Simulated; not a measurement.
input.yaml

```yaml
crystal:
  lattice:
    - [3.2687482046, 0.0, 0.0]
    - [0.0, 3.2687482046, 0.0]
    - [0.0, 0.0, 3.2687482046]
  atoms:
    - { symbol: Lu, position: [0.0, 0.0, 0.0] }
hamiltonian:
  xc: rpbe
  pseudopotentials:
    kind: paw
    paw:
      Lu: "pseudopotentials/Lu.paw"
basis:
  ecutwfc: 420
  fft_grid_basis: typed
kpoints:
  mp_grid: { grid: [16, 16, 16], shift: [0, 0, 0] }
magnetization:
  spin_polarized: false
scf:
  occupations: { method: fermi_dirac, width: 0.1 }
```

and its output:

```
Engine: dft, aarch64-unknown-linux-gnu
Pseudopotentials: kind: paw
Pseudopotential: Lu, paw, valence charge 25, recommended cutoff 420 eV (normal) 
Functional definition: RPBE
  parameter kappa = 0.804
  parameter beta = 0.06672455060314922
  exchange = rpbe_x(kappa = kappa, mu = beta*pi^2/3)
  correlation = pbe_c(beta = beta)
Crystal: 1 atoms, lattice volume = 34.926 Å³
Basis set: ecut = 420 eV, 691 PW (Γ)
Bands: 17, of which v1, the nominal top of the filled ones, is band 13 counted from 1 (12 counted from 0)
Symmetry: 48 space group operations
Space group: Pm-3m (ITA 221), of the structure as read, at distance tolerance 3.3e-5 Å
k-points: 165 of 4096
Non-local potential: Lu, projectors of the file, l = 0: 3, l = 1: 2, l = 2: 2, l = 3: 3
PAW form: soft (Blöchl's): semilocal exchange-correlation on the pseudo side does not see the compensation charge
PAW frozen core: Lu, regenerated for the run's functional, and the local potential with it (the file was generated under x = pbe(κ = 0.804, μ = 0.2195149727645171), c = pbe(β = 0.06672455060314922))
PAW one-centre angular grid: Lu, 590 points (default); XC on 64 Gauss nodes
Initial density: superposition of atomic densities (neutral atoms: chi_scale 0, normalization atom), corrected by the library's trained network
Initial wavefunctions: pseudopotential atomic-orbital guess
Functional: x = rpbe, c = pbe(β = 0.06672455060314922)
SCF iter   1: F=—  HF=-14743.930316 eV  |F-HF|=—  |Δ(HF+E_count)|=         —  Δρ=2.48e-3  dr2=2.48e-3  ethr=1.77e-3  ⟨swp⟩=5.4  Hψ=15390  notcnv=0
SCF iter   2: F=—  HF=-14743.928446 eV  |F-HF|=—  |Δ(HF+E_count)|=   1.87e-3  Δρ=1.62e-3  dr2=4.96e-4  ethr=9.93e-6  ⟨swp⟩=3.3  Hψ=8853  notcnv=0
SCF iter   3: F=—  HF=-14743.926329 eV  |F-HF|=—  |Δ(HF+E_count)|=   2.12e-3  Δρ=6.90e-4  dr2=7.98e-5  ethr=1.98e-6  ⟨swp⟩=3.0  Hψ=5999  notcnv=0
SCF iter   4: F=—  HF=-14743.926135 eV  |F-HF|=—  |Δ(HF+E_count)|=   1.93e-4  Δρ=1.36e-4  dr2=3.12e-6  ethr=3.19e-7  ⟨swp⟩=3.2  Hψ=6953  notcnv=0
SCF iter   5: F=—  HF=-14743.926138 eV  |F-HF|=—  |Δ(HF+E_count)|=   2.48e-6  Δρ=3.64e-5  dr2=3.04e-7  ethr=1.25e-8  ⟨swp⟩=2.5  Hψ=5407  notcnv=0
SCF iter   6: F=—  HF=-14743.926138 eV  |F-HF|=—  |Δ(HF+E_count)|=   6.75e-8  Δρ=5.12e-6  dr2=1.41e-9  ethr=4.00e-10  ⟨swp⟩=4.5  Hψ=9822  notcnv=0
SCF iter   7: F=-14743.926138 eV  HF=-14743.926138 eV  |F-HF|=1.52e-9  |Δ(HF+E_count)|=   3.40e-8  Δρ=1.05e-6  dr2=1.13e-10  ethr=5.66e-12  ⟨swp⟩=4.9  Hψ=11102  notcnv=0
SCF 1 converged in 7 iterations: F = -14743.926138 eV  dr2 = 1.13e-10
SCF converged after 7 iterations
Free energy (F): -14743.926138 eV
Harris-Foulkes:  -14743.926138 eV  (|F-HF|=1.52e-9)
Internal energy: -14743.861962 eV  (E = F + TS)
E sigma→0 (E₀):  -14743.894050 eV
Entropy (-TS):   -0.064175 eV (-64.175 meV/atom)
Fermi energy:    11.222310 eV
--- Per-component energies (eV) ---
  E_band       = -80.575692
  E_kinetic    = 415.279872
  E_local      = -7282.668064  (includes V_loc(G=0)·N_el)
  E_nonlocal   = 576.566130
  E_hartree    = 3056.762980
  E_xc         = -216.926589
  E_vxc        = -255.939355  (∫ρ·V_xc dr)
  E_paw        = -7386.777744  (= ΣΔE_a)
  E_vpaw       = 352.658907  (= ΣTr[D̂ρ^β])
  E_aug_tail   = 0.000037  (compensation charges beyond the density's cutoff)
  E_ewald      = -3905.936928
  E_core_change = -0.161657  (= ΣΔE_core)
  E_smearing   = -0.064175  (= −TS)
  E_closure    = -0.000000  (closes the sum)
  Σ components = -14743.926138   (vs F -14743.926138, Δ=0.00e0)
```

The run behind this took 2.2 s of wall time on 2 threads of Arm Neoverse V2. The host was shared, so the time is rough. The program was a development build.
